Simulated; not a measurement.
# Cd2TeSe: the band gap up the ladder of functionals

An exercise on one series of results from a longer session: the logs are not shown, and one member is left open.

Program: an electronic-structure code. PAW datasets, plane waves. These are computed values for a spin-unpolarised cell that may be hypothetical; none is a measurement.

### The cell

The cell was relaxed beforehand with r2SCAN.

Space group P-4m2 (No. 115), tetragonal; a = 4.496 Å, c = 6.323 Å in the conventional setting, 31.95 Å³ an atom. Around Se lie 4 Cd at 2.68 Å; around Cd lie 2 Se at 2.68 Å and 2 Te at 2.81 Å; around Te lie 4 Cd at 2.81 Å.

Coordinates:

```cif
data_structure
_symmetry_space_group_name_H-M 'P-4m2'
_symmetry_Int_Tables_number 115
_cell_length_a 4.4961
_cell_length_b 4.4961
_cell_length_c 6.3229
_cell_angle_alpha 90.000
_cell_angle_beta 90.000
_cell_angle_gamma 90.000
_cell_volume 127.82
loop_
_atom_site_label
_atom_site_type_symbol
_atom_site_symmetry_multiplicity
_atom_site_Wyckoff_symbol
_atom_site_fract_x
_atom_site_fract_y
_atom_site_fract_z
_atom_site_occupancy
Se1 Se 1 a 0.00000 0.00000 0.00000 1
Cd1 Cd 2 g 0.00000 0.50000 0.76783 1
Te1 Te 1 c 0.50000 0.50000 0.50000 1
```

Set-up of the first run:

input.yaml

```yaml
crystal:
  lattice:
    - [4.496086949, 0.0, 0.0]
    - [0.0, 4.496086949, 0.0]
    - [0.0, 0.0, 6.3228545899]
  atoms:
    - { symbol: Se, position: [0.0, 0.0, 0.0] }
    - { symbol: Cd, position: [0.0, 0.5, 0.7678267419] }
    - { symbol: Te, position: [0.5, 0.5, 0.5] }
    - { symbol: Cd, position: [0.5, 0.0, 0.2321732581] }
kpoints:
  mp_grid: { grid: [6, 6, 4] }
  band_path:
    path:
      - [[0.0, 0.0, 0.0], [0.0, 0.5, 0.0], [0.5, 0.5, 0.0], [0.0, 0.0, 0.0], [0.0, 0.0, 0.5], [0.0, 0.5, 0.5], [0.5, 0.5, 0.5], [0.0, 0.0, 0.5]]
      - [[0.0, 0.5, 0.0], [0.0, 0.5, 0.5]]
      - [[0.5, 0.5, 0.0], [0.5, 0.5, 0.5]]
    npoints: 10
hamiltonian:
  xc: pbe
scf:
  occupations: { method: fermi_dirac, width: 0.02 }
  n_extra_bands: 5
output:
  forces: true
  stress: true
  eigenvalues: true
```

Among the steps run: Band structure with PBE; Single point with r2SCAN; HSE06 at the same geometry; PBE+SOC; G0W0 on PBE; PBE0.

One table of the session follows, with a row left open; its other results are not shown here.

```
                     level  gap (eV)
                       PBE      0.46
                    r2SCAN      0.92
                     HSE06      1.32
                   PBE+SOC      0.24
G0W0@PBE (381 empty bands)      0.96
                      PBE0         ?
```

**Question.** Estimate the row for PBE0.

**Answer.** gap (eV): 1.93. In the column «gap (eV)» it is the highest.

Meshes: PBE 6×6×4, r2SCAN 6×6×4, HSE06 4×4×4, PBE+SOC 6×6×4, PBE0 4×4×4

The gap runs from 0.24 eV (PBE+SOC) to 1.93 eV (PBE0). PBE reaches 48 % of the G0W0@PBE value, and r2SCAN 96 %. PBE0 lies 0.61 eV above HSE06, which differs from it by screening the long-range exchange. G0W0 values are finite-basis, finite-mesh values.

To keep in mind: Warnings in the runs' records: stress scf threshold loose, stress exchange threshold loose.

Timing: 6 timed runs behind this (inputs of 4 atoms) took 8.5 s to 3.1 min of wall time each (median 70 s), on 2 threads (processor not recorded). For example: PBE band structure, 8.5 s; r2SCAN single point, 11 s; PBE0 single point, 1.8 min; HSE06 single point, 1.9 min. The times give a sense of scale, and aren't a controlled comparison. The program was a development build.
